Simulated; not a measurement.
The elements of this relaxed trial crystal are hidden behind letters.

```
lattice vectors (Å)
   3.6183    0.0000    0.0000
  -1.8091    3.1335    0.0000
   0.0000    0.0000   10.7343
fractional positions
X 0.6667 0.3333 0.8446
X 0.3333 0.6667 0.1554
X 0.6667 0.3333 0.3860
X 0.3333 0.6667 0.6140
Z 0.0000 0.0000 0.0000
```

Theory: DFT PBE, scalar-relativistic, plane waves, PAW. Plane waves to 420 eV, a 12×12×4 mesh through Γ for the 5-atom cell and 0.10 eV Gaussian smearing; no spin polarisation.

| Item | Value |
| --- | --- |
| Space group | P-3m1 (No. 164) |
| Conventional cell | a = 3.618 Å, c = 10.734 Å |
| Volume per atom | 24.34 Å³ |
| Density | 2.40 g/cm³ |
| Energy over the elements | −0.31 eV/atom |
| Gap on the 12×12×4 mesh of the 5-atom cell | 0 eV (a metal) |

Energies are uncorrected and count from the elements' standard states at the same level.

Task: X is an s-block element of period 3 and Z is a p-block element of period 4. Which elements are they?

Result: X = Mg, Z = Se, so the formula is Mg4Se. Density times volume gives a mean mass of 2.40 × 24.34/1.6605 = 35.2 u per atom, and this set has 35.2 u. Among the elements that the hints allow, noble gases aside, only these give it. Mg on its first site has 3 Se at 2.67 Å and 3 Mg at 3.24 Å; Mg on its second site has 6 Mg at 3.22–3.24 Å and 6 Mg at 3.62 Å; Se has 6 Mg at 2.67 Å.

Symmetry constrained the relaxation, so the result can be a saddle point. Another cell of the same search, in P-3m1, lies 33 meV/atom lower, so this cell isn't the stable form at this level.

Timing: 3 of the runs behind this (PBE cell relaxation; inputs of 5 to 10 atoms) took 8.3 to 92 s of wall time each, on one thread of Intel Xeon Platinum 8488C (Sapphire Rapids). Launch command: `dft run input.yaml --threads 1 --pin off --max-ram 2560MiB --backend cpu --events-out ev --progress --plain --runs-dir out`. The hosts were shared, so the times are rough. The program was a development build.
